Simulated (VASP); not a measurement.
A run of VASP 6.6.1:

The input INCAR:

```
AGGAC = 0.0
ALGO = Fast
EDIFF = 1E-6
ENCUT = 400
GGA = MK
ISIF = 2
ISMEAR = 0
ISYM = 0
LASPH = True
LCHARG = False
LREAL = Auto
LUSE_VDW = True
LWAVE = False
NBANDS = 206
NELM = 100
PARAM1 = 0.1234
PARAM2 = 1.0
PREC = Accurate
SIGMA = 0.03
```

The input KPOINTS:

```
k-points
0
Gamma
  3 2 1
```

Contents of POSCAR:

```
GaAs
1.0
    7.9945492681      0.0000000000      0.0000000000
    0.0000000000     11.3060000000      0.0000000000
    0.0000000000      0.0000000000     23.4945492681
Ga As
20 20
Direct
    0.0000000000      0.0000000000      0.1064000000
    0.7500000000      0.2227000000      0.1991000000
    0.2500000000      0.2227000000      0.1991000000
    0.5000000000      0.0000000000      0.1064000000
    0.5000000000      0.9711000000      0.2745000000
    0.2500000000      0.2181000000      0.3713000000
    0.7500000000      0.2181000000      0.3713000000
    0.0000000000      0.9711000000      0.2745000000
    0.0000000000      0.0060000000      0.4307000000
    0.5000000000      0.0060000000      0.4307000000
    0.0000000000      0.5000000000      0.1064000000
    0.7500000000      0.7228000000      0.1991000000
    0.2500000000      0.7228000000      0.1991000000
    0.5000000000      0.5000000000      0.1064000000
    0.5000000000      0.4711000000      0.2745000000
    0.2500000000      0.7181000000      0.3714000000
    0.7500000000      0.7181000000      0.3714000000
    0.0000000000      0.4711000000      0.2745000000
    0.0000000000      0.5061000000      0.4307000000
    0.5000000000      0.5061000000      0.4307000000
    0.0000000000      0.3488000000      0.1868000000
    0.5000000000      0.3489000000      0.1868000000
    0.7500000000      0.1250000000      0.1064000000
    0.2500000000      0.1250000000      0.1064000000
    0.5000000000      0.3445000000      0.3617000000
    0.0000000000      0.3445000000      0.3617000000
    0.2500000000      0.0969000000      0.2831000000
    0.7500000000      0.0969000000      0.2831000000
    0.7500000000      0.1100000000      0.4634000000
    0.2500000000      0.1100000000      0.4634000000
    0.0000000000      0.8489000000      0.1868000000
    0.5000000000      0.8489000000      0.1868000000
    0.7500000000      0.6250000000      0.1064000000
    0.2500000000      0.6250000000      0.1064000000
    0.5000000000      0.8445000000      0.3616000000
    0.0000000000      0.8444000000      0.3616000000
    0.2500000000      0.5969000000      0.2831000000
    0.7500000000      0.5969000000      0.2831000000
    0.7500000000      0.6101000000      0.4635000000
    0.2500000000      0.6101000000      0.4635000000
```

Potentials or basis: VASP PAW PBE potentials, release 64 (Ga_d, As).

Launch:

```console
$ cat potpaw_PBE.64/Ga_d/POTCAR potpaw_PBE.64/As/POTCAR > POTCAR
$ mpirun -np 8 vasp_std > vasp.out
```

Hardware: 8 MPI ranks on Intel(R) Xeon(R) Platinum 8488C (Sapphire Rapids) (shared host).

Question: How long does it take, and how much memory?

Answer: Run time: 13 min on 8 MPI ranks on Intel(R) Xeon(R) Platinum 8488C (Sapphire Rapids) (shared host), peak memory 0.95 GiB a rank. Counts: scf iterations 24, k points 4.
